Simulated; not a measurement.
MoTe2 built on the 3R-MoS2 prototype, relaxed with r2SCAN+rVV10, was run in a plane-wave code under altered settings. All numbers are computed, without spin polarisation but where a row says otherwise.

```xyz
3
Lattice="1.7734 1.0239 7.1041 -1.7734 1.0239 7.1041 0.0000 -2.0478 7.1041" Properties=species:S:1:pos:R:3 pbc="T T T"
Mo    0.0000    0.0000   -0.0008
Te    0.0000    0.0000    8.8963
Te    0.0000    0.0000    5.3128
```

The base run's other keys:
```yaml
kpoints:
  mp_grid: { grid: [4, 4, 4] }
hamiltonian:
  xc: hse06
scf:
  occupations: { method: fixed }
  n_extra_bands: 4
```

It takes 19 iterations with 1493 plane waves at 420 eV and 13 k points, and leaves a mean stress of -1.77 GPa. The gap over this mesh is 1.399 eV. It ran on 4 threads of Arm Neoverse N1 (shared host).

Outcomes, with energy and stress as changes against the base:

| setting | outcome | ΔF (meV/atom) | Δ mean stress (GPa) | gap on the mesh (eV) | iterations | wall time |
| --- | --- | --- | --- | --- | --- | --- |
| PBE hybrid, exx coeff 0.4, omega 0.2078 1/Å | converged | – | -2.0 | 1.670 | 27 | 43 s |
| PBE hybrid, exx coeff 0.15, omega 0.3 1/Å | converged | – | +1.6 | 1.147 | 16 | 33 s |
| hamiltonian.xc: cam_b3lyp | converged | – | +1.6 | 3.663 | 24 | 44 s |
| PBE hybrid, exx coeff 0.5, omega 0.2078 1/Å | converged | – | -3.4 | 1.860 | 28 | 43 s |
| PBE hybrid, exx coeff -0.2, omega 0.3 1/Å | refused | – | – | – | – | 0.04 s |
| kpoints.mp_grid.grid: [3, 3, 3] | converged | -14.9 | -0.4 | 1.498 | 23 | 17 s |

A dash marks a value that wasn't obtained or can't be compared. Stress is positive in compression. The base took 35 s.

- PBE hybrid, exx coeff 0.4, omega 0.2078 1/Å. That is 40 % exact exchange, screened with ω = 0.2078 1/Å, against HSE06's 25 % screened at 0.208 1/Å. The mean stress moves by -2.0 GPa and the gap on the mesh by +0.271 eV (to 1.670). Totals of different functionals aren't comparable.
- PBE hybrid, exx coeff 0.15, omega 0.3 1/Å. That is 15 % exact exchange, screened with ω = 0.3 1/Å, against HSE06's 25 % screened at 0.208 1/Å. The mean stress moves by +1.6 GPa and the gap on the mesh by -0.252 eV (to 1.147). Totals of different functionals aren't comparable.
- hamiltonian.xc: cam_b3lyp. The mean stress moves by +1.6 GPa and the gap on the mesh by +2.263 eV (to 3.663). It's another functional on the same cell, so totals aren't comparable.
- PBE hybrid, exx coeff 0.5, omega 0.2078 1/Å. That is 50 % exact exchange, screened with ω = 0.2078 1/Å, against HSE06's 25 % screened at 0.208 1/Å. The mean stress moves by -3.4 GPa and the gap on the mesh by +0.461 eV (to 1.860). Totals of different functionals aren't comparable.
- PBE hybrid, exx coeff -0.2, omega 0.3 1/Å. It is rejected at once. Error: invalid value for `hamiltonian.xc.exx.coeff`: must be finite and in (0, 1]; got -0.2

Spin-orbit coupling is left out, which matters wherever the heavy atoms make up the band edges.

The program warns that its thresholds are loose for a hybrid's stress.

The meshes of the hybrids are coarse, so their gaps aren't converged to the digits shown.
